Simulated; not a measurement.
Cs2HgBr4 — coordination and Cs-133 quadrupole coupling

Cell: an entry of the Crystallography Open Database (COD), ions relaxed with PBE at fixed cell.

Space group P2_1/c (No. 14); a = 7.8730, b = 10.2310, c = 15.9800 Å, β = 119.52°.

| site | Wyckoff | site symmetry | x | y | z |
| --- | --- | --- | --- | --- | --- |
| Cs1 | 4e | 1 | 0.6269 | 0.8893 | 0.8922 |
| Cs5 | 4e | 1 | 0.0571 | 0.0110 | 0.3292 |
| Hg | 4e | 1 | 0.3288 | 0.7804 | 0.5755 |
| Br13 | 4e | 1 | 0.3217 | 0.0353 | 0.5877 |
| Br17 | 4e | 1 | 0.1017 | 0.6653 | 0.4077 |
| Br21 | 4e | 1 | 0.6784 | 0.6799 | 0.6290 |
| Br25 | 4e | 1 | 0.2216 | 0.6912 | 0.6992 |

One atom of each set is listed.

Method: Kohn–Sham DFT, r2SCAN, plane waves and PAW, scalar-relativistic, 500 eV cutoff, Γ-centred 4×3×2 k-points, Fermi–Dirac smearing 0.02 eV.

Q(Cs-133) = -3.430 mb.

(1) Rank these Cs sites by |C_Q|, smallest first.
A. Cs5: 9 Br at 3.59–4.42 Å; also 3 Hg at 4.16–4.80 Å, 1 Cs at 4.88 Å
B. Cs1: 9 Br at 3.64–4.49 Å; also 3 Hg at 4.03–4.89 Å, 1 Cs at 4.88 Å, 2 Br at 4.90–4.91 Å

Answers

(1) B (0.132 MHz, η = 0.29), A (0.312 MHz, η = 0.97).

Like point charges on the first shell alone (each adding as 1/d³) would give the same order.

Without spin–orbit coupling (the program notes it for Cs) the gradients can shift by some per cent, and by up to a factor of two, as the program warns.

Timing: the run behind this (28 atoms in its input) took 1.8 min of wall time on 4 threads of Arm Neoverse V2. The command was `dft run input.yaml --threads 4 --pin off --max-ram 8192MiB --backend cpu --events-out ev --progress --plain --runs-dir out`. The host was shared with other jobs. The program was a development build.
